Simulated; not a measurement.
Li₂BrF, ordered on the rocksalt lattice (P4/mmm) with 4 atoms a cell, relaxed with r2SCAN: 6 runs, each a calculation of independent-particle optics. Space group P4/mmm (No. 123), tetragonal; conventional cell a = 3.552 Å, c = 4.823 Å, 15.22 Å³ an atom. Around F lie 6 Li at 2.41–2.51 Å; around Li lie 2 F at 2.41 Å and 4 Br at 2.51 Å; around Br lie 6 Li at 2.41–2.51 Å; around Li lie 2 Br at 2.41 Å and 4 F at 2.51 Å. No spin polarisation. The prototype was imposed, so other structures may be more stable.

```
CELL_PARAMETERS angstrom
3.55246 0.00000 0.00000
0.00000 3.55246 0.00000
0.00000 0.00000 4.82329
ATOMIC_POSITIONS crystal
F 0.00000 0.00000 0.00000
Li 0.00000 0.00000 0.50000
Br 0.50000 0.50000 0.50000
Li 0.50000 0.50000 0.00000
```

On meshes this coarse, single peaks can be features of the mesh. No local fields, no excitons; the zone sum runs over the cells of the mesh, and ε∞ includes the bands left out of the spectrum. Up to four peaks are listed, those above 15 % of the tallest and inside the complete range; the four can differ from row to row. Rows marked drawn have settings drawn at random (some not listed).

```tsv
functional	k mesh	broadening (eV)	scissors (eV)	range (eV)	settings	direct gap on the mesh before scissors (eV)	ε∞ xx	ε∞ yy	ε∞ zz	complete up to (eV)	tallest peaks of mean ε₂ (eV)
PBE	6×6×4	0.1	0.00	0–21	chosen	5.53	3.05	3.05	2.92	21.0	7.65 9.65 10.20 10.70
r2SCAN	6×6×4	0.1	0.00	0–21	chosen	6.21	2.81	2.81	2.70	21.0	8.50 10.45 11.15 11.45
PBE	6×6×4	0.1	1.26 (to HSE06)	0–21	chosen	5.53	2.82	2.82	2.71	21.0	8.90 10.90 11.45 11.95
PBE	6×6×6	0.03	0.60	0–6	drawn	5.53	2.93	2.93	2.81	6.0	none
PBE	6×6×4	0.03	2.50	0.5–20	drawn	5.53	2.64	2.64	2.55	20.0	10.10 12.10 12.70 13.20
r2SCAN	4×4×4	0.4	0.00	0–30	drawn	6.21	2.81	2.81	2.70	30.0	8.70 9.50 11.40
```

Spin-orbit coupling is left out.

Timing: 6 timed runs behind this (inputs of 4 atoms) took 8.3 to 18 s of wall time each (median 11 s), on 4 threads of Arm Neoverse V1. Launch command: `dft run input.yaml --threads 4 --pin off --max-ram 3686MiB --backend cpu --events-out ev --progress --plain --runs-dir out`. The hosts were shared with other jobs. The program was a development build.
